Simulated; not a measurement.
All numbers below come from DFT PBE, scalar-relativistic, plane waves, PAW. All cells share a 420 eV cutoff and Γ-centred k meshes spaced at most about 0.3 Å⁻¹ (about 0.25 or finer for metals, 2π included). No spin polarisation.

Temperature and zero-point effects are left out.

Problem. Order these relaxed structures of ScH₃Br₂ by energy, lowest first, with the energy over the lowest of them.
1. Space group P-3m1 (No. 164), trigonal, a = 3.479 Å, c = 7.588 Å. Sc is surrounded by 6 H at 2.04 Å and 6 Br at 3.10 Å; H on a site of symmetry 3m is surrounded by 3 Sc at 2.04 Å, 3 H at 2.11 Å, 1 Br at 2.69 Å and 3 Br at 2.86 Å; H on a site of symmetry -3m is surrounded by 6 Br at 2.47 Å; Br has 3 H at 2.47 Å, 1 H at 2.69 Å, 3 H at 2.86 Å and 3 Sc at 3.10 Å.
2. Space group P6/mmm (No. 191), hexagonal, a = 5.089 Å, c = 3.746 Å. Sc is surrounded by 6 Br at 2.94 Å and 12 H at 3.16 Å; H has 4 Br at 2.38 Å, 4 H at 2.54 Å and 4 Sc at 3.16 Å; Br is surrounded by 6 H at 2.38 Å, 3 Sc at 2.94 Å and 3 Br at 2.94 Å.

Solution. 1 (0 meV/atom), 2 (867 meV/atom). Counting Br or H atoms around Sc (for each partner element, those within 1.25 times its shortest distance or 1.15 times the sum of covalent radii, where it is the nearest in units of that sum or under 1.3): cell 1 has Sc 12; cell 2 has Sc 6. Both come from invented guesses.

H stands nearly free of neighbours here, and without spin polarisation the energy of such atoms comes out too high. With hydrogen, zero-point motion can shift such differences by 10 meV/atom or more. Cells relaxed within their symmetry can be saddle points. Some structure types and database cells were kept out of the candidates from the start, so a known form may be missing.
